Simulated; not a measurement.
The elements of this relaxed trial crystal are hidden behind letters.

```
lattice vectors (Å)
   3.2942    0.0000    0.0000
   0.0000    3.2942    0.0000
   0.0000    0.0000   13.8967
fractional positions
X 0.0000 0.0000 0.8418
X 0.0000 0.0000 0.1582
X 0.5000 0.5000 0.3287
X 0.0000 0.0000 0.5000
X 0.5000 0.5000 0.6713
Z 0.5000 0.5000 0.0000
Q 0.0000 0.0000 0.6706
Q 0.5000 0.5000 0.8454
Q 0.0000 0.0000 0.0000
Q 0.5000 0.5000 0.1546
Q 0.0000 0.0000 0.3294
Q 0.5000 0.5000 0.5000
```

All numbers below come from an electronic-structure code, DFT PBE, scalar-relativistic, plane waves, PAW. The final run on the 12-atom cell used 420 eV, a Γ-centred 12×12×4 mesh, 0.10 eV smearing and no spin polarisation.

```
Space group                                 : P4/mmm (No. 123)
Conventional cell                           : a = 3.294 Å, c = 13.897 Å
Volume per atom                             : 12.57 Å³
Density                                     : 8.01 g/cm³
Formation energy                            : +0.32 eV/atom
Gap on the 12×12×4 mesh of the 12-atom cell : 0 eV (a metal)
```

Energies are uncorrected and count from the elements' standard states at the same level.

Problem. X is a p-block element of period 5, Z is a p-block element of period 4 and Q is a p-block element of period 2. Which elements are they?

Solution. X = In, Z = Ga, Q = N, so the formula is In5GaN6. Density times volume gives a mean mass of 8.01 × 12.57/1.6605 = 60.6 u per atom, and this set has 60.7 u. In on a site of symmetry 4mm has 6 N at 2.20–2.38 Å; Ga has 2 N at 2.15 Å and 4 N at 2.33 Å; N on a site of symmetry 4mm is surrounded by 6 In at 2.33–2.38 Å; 5 more sites not described. Other sets within the hints have nearly the same mass, so mass alone doesn't settle it; this one was computed.

The zero gap may come from the functional, which often closes small gaps. Symmetry constrained the relaxation, so the result can be a saddle point. Another cell of In5GaN6 relaxed alike, in P-4m2, lies 264 meV/atom lower, so this cell isn't the stable form at this level.

Wall times with 12 atoms in the input, where recorded: PBE single point (3 runs), 15 to 82 s each; PBE cell relaxation (4 runs), 71 s to 9.2 min each. They ran on one thread of Intel Xeon at 2.5 GHz (Skylake/Cascade Lake). Launch command: `dft run input.yaml --threads 1 --pin off --max-ram 2560MiB --backend cpu --events-out ev --progress --plain --runs-dir out`. Each time covers all that its run computed. The hosts were shared, and the program was a development build.
